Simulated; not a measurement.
Pb: pressure and energy change per atom as volume scale varies

Plane-wave DFT, scalar-relativistic PAW made under PBE with cores redone for the functional, no dispersion; the given relaxed cell is scaled uniformly, energy at zero smearing counts from the unscaled cell, pressure at the given Fermi-Dirac smearing is positive in compression. The results are calculated, by an electronic-structure code.

The cell before it is scaled or strained (space group P6_3/mmc, No. 194):
```
CELL_PARAMETERS angstrom
3.55420 0.00000 0.00000
-1.77710 3.07800 0.00000
0.00000 0.00000 5.82790
ATOMIC_POSITIONS crystal
Pb 0.33333 0.66667 0.25000
Pb 0.66667 0.33333 0.75000
```

Settings of every row: spin polarised no; functional PBE; wave cutoff 420 eV; smearing width 0.1 eV; k mesh 12x12x6.

Atom starting moment: 0 on all atoms.

Limits: no spin-orbit coupling, which can matter with elements this heavy; the cell comes from a prototype or a list of computed structures and needn't be the stable phase.

| row | volume scale | V (Å³/atom) | pressure (GPa) | energy change per atom (meV) |
| --- | --- | --- | --- | --- |
| 1 | 0.88 | 28.053 | 6.74 | 68.82 |
| 2 | 0.92 | 29.328 | 3.91 | 27.21 |
| 3 | 0.96 | 30.603 | 1.68 | 5.71 |
| 4 | 1.04 | 33.153 | ? | ? |
| 5 | 1.08 | 34.428 | -2.57 | 23.26 |
| 6 | 1.12 | 35.703 | -3.45 | 47.65 |

Question: what pressure and energy change per atom should row 4 give?

Worked fit of pressure. Take u = (V_r/V)^(2/3) − 1 with V_r = 30.603 Å³ an atom, which is twice the finite (Eulerian) strain; such expansions in the strain, on which the Birch-Murnaghan equation of state is built, carry the rest volume and the bulk modulus. The shown rows have u = 0.05972, 0.02878, 0, -0.07551, -0.09765. Least squares give pressure = 1.684 + 72.23 × u + 203.9 × u² GPa; a straight line predicts inner rows, each left out in turn, worse (root mean square 0.54 against 0.042 GPa). The rows lie off it by 0.02, -0.02, 0.00, 0.04, -0.03. The pressure vanishes at u = -0.0251, or V = 31.79 Å³ an atom, and there the bulk modulus at fixed shape and fractions is B = −V dP/dV = (2/3)(1 + u) dP/du = 40.3 GPa. Letting shape and atoms relax would as a rule lower it, by much in layered, chain or molecular crystals. The withheld row has u = -0.05196, so the fit gives 1.684 + 72.23 × (-0.05196) + 203.9 × (-0.05196)² = -1.52 GPa.

The calculation gave -1.47 GPa. The fit lies 0.05 GPa (3.4 % of the value, 0.49 % of the column's range) below it; its largest miss of a shown row is 0.04 GPa.

Worked fit of energy change per atom. Take u = (V_r/V)^(2/3) − 1 with V_r = 30.603 Å³ an atom, which is twice the finite (Eulerian) strain; such expansions in the strain, on which the Birch-Murnaghan equation of state is built, carry the rest volume and the bulk modulus. The shown rows have u = 0.05972, 0.02878, 0, -0.07551, -0.09765. Least squares give energy change per atom = 5.738 + 488.31 × u + 9438.6 × u² meV; a straight line predicts inner rows, each left out in turn, worse (root mean square 25 against 0.67 meV). The rows lie off it by 0.26, -0.40, -0.03, 0.58, -0.41 (root mean square 0.38 meV). The withheld row has u = -0.05196, so the fit gives 5.738 + 488.31 × (-0.05196) + 9438.6 × (-0.05196)² = 5.85 meV.

The calculation gave 6.71 meV. The fit lies 0.86 meV (13 % of the value, 1.4 % of the column's range) below it; its largest miss of a shown row is 0.58 meV.

Cost: 7 timed runs behind this (PBE equation of state; inputs of 2 atoms) took 5 to 9.6 s of wall time each (median 6.8 s), on one thread of Intel Xeon Platinum 8259CL (Skylake/Cascade Lake). Launch command: `dft run input.yaml --threads 1 --pin off --max-ram 3584MiB --backend cpu --events-out ev --progress --plain --runs-dir out`. The hosts were shared with other jobs. The program was a development build.
